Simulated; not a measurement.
Li2InH, a known structure type with other elements, at an estimated volume

```
CELL_PARAMETERS angstrom
5.55992 0.00000 0.00000
0.00000 4.82001 0.00000
0.00000 0.00000 3.45645
ATOMIC_POSITIONS crystal
H 0.52000 0.21300 0.00000
H 0.02000 0.78700 0.50000
Li 0.63600 0.01800 0.00000
Li 0.13600 0.98200 0.50000
Li 0.36200 0.47800 0.00000
Li 0.86200 0.52200 0.50000
In 0.00000 0.26438 0.00000
In 0.50000 0.73562 0.50000
```

Level: r2SCAN, no spin polarisation; 500 eV; 6×7×10 Γ-centred mesh; fermi-dirac occupations (width 0.1 eV); the program, fixed geometry.

Q: Describe some of the short contacts.

A: H–Li at 1.14 Å: least valence density 0.69 e/Å³ and ELF 0.48 there. In–Li at 2.26 Å: least valence density 0.18 e/Å³ and ELF 0.07 there. Both are smooth PAW fields, read partly inside the augmentation spheres.

Q: What does the stress say?

A: The pressure is 32.8 GPa (compression positive), so with the atoms held at these fractions the cell would first expand; the forces are large, so a full relaxation may end otherwise. The principal stresses 27.2, 30.5, 40.8 GPa differ, so its shape would change too.

Q: What is the formation energy?

A: 1.03 eV an atom against the elements' usual phases (free molecules for gases, crystals otherwise, with no correction for O₂ or N₂), so at this geometry it isn't bound against them. Relaxing would lower it.

Q: Give the Bader charges.

A: Bader charges in e: Li +0.79, In -0.81, H -0.78. In the mean Li gives up most and In takes most.

Q: What happens at the Fermi level?

A: It is a metal, with about 2.5 states/eV a cell as the mean within 0.25 eV of the Fermi level, mostly In p (76 %).

Q: Where is the largest force?

A: The largest is on H1 (and as large on other atoms): 5.90 eV/Å, components (-3.27, 4.90, 0.00). It makes 179° with the line to a nearest neighbour, Li3 at 1.14 Å, pointing away from it.

Origin: a known structure type with other elements, at an estimated volume, so it need not be a known compound. Caveats: atoms or cell far from equilibrium.

The run behind this (8 atoms in its input) needed 1.7 min (wall time) on one thread (processor not recorded). The program was a development build.
